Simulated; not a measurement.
All numbers below come from DFT PBE, scalar-relativistic, plane waves, PAW. Settings: cutoff 420 eV, Γ-centred meshes spaced at most about 0.3 Å⁻¹, and about 0.25 Å⁻¹ or finer for metals (2π included), Gaussian smearing. No spin polarisation.

Energies over the elements count from the elements' standard structures at the same level, with no fitted energy shifts.

All energies are static (0 K, no zero-point motion). The comparison covers the computed candidates alone.

A search for Al₃Ge₂Ru gave 4 distinct relaxed structures. Coordination counts Ge atoms around Al and Ru (those within 1.25 times the shortest such distance or 1.15 times the sum of covalent radii; the shortest distance is added where it is long for a bond; a slash parts the counts of unlike sites). Cells relaxed within their symmetry can be saddle points.

**Question.** What is the best candidate for Al₃Ge₂Ru?

**Answer.** The one with space group P4mm (No. 99), reached from: random cell. It has a = 3.860 Å, c = 6.785 Å, 16.9 Å³/atom, no gap on the mesh. Around Al on a site of symmetry 4mm lie 1 Ge at 2.64 Å, 4 Ru at 2.81 Å, 4 Al at 2.97 Å and 4 Ge at 3.28 Å; Al on a site of symmetry 2mm is surrounded by 2 Ru at 2.49 Å, 2 Ge at 2.70 Å, 4 Al at 2.73 Å, 2 Al at 2.97 Å and 2 Ge at 3.32 Å; Ge on its first site is surrounded by 1 Ru at 2.51 Å, 4 Ge at 2.85 Å and 8 Al at 3.28–3.32 Å; Ru is surrounded by 4 Al at 2.49 Å, 1 Ge at 2.51 Å and 4 Al at 2.81 Å; 1 more site not described. Its energy over the elements is −0.14 eV/atom. A negative formation energy is needed for stability but isn't enough: competing phases decide. An observed structure of this formula, if there is one, may be missing.

```xyz
6
Lattice="3.8601 0.0000 0.0000 0.0000 3.8601 0.0000 0.0000 0.0000 6.7850" Properties=species:S:1:pos:R:3 pbc="T T T"
Al    1.9301    1.9301    2.5243
Al    1.9301    0.0000    0.2626
Al    0.0000    1.9301    0.2626
Ge    0.0000    0.0000    4.3479
Ge    1.9301    1.9301    5.1626
Ru    0.0000    0.0000    1.8406
```

**Question.** How much higher is the P-6m2 structure with 16.6 Å³/atom and coordination Al 6 from 3.0 Å, Ru 6 (reached from: Eu2Si3Au type (P-6m2))?

**Answer.** 0.32 eV/atom. It has no gap on its mesh.

**Question.** How much higher is the P4/mmm structure with 16.1 Å³/atom and coordination Al 4/8 from 2.9 Å, Ru 2 (reached from: MgSc3Ru2 type (P4/mmm))?

**Answer.** 32 meV/atom. It has no gap on its mesh.
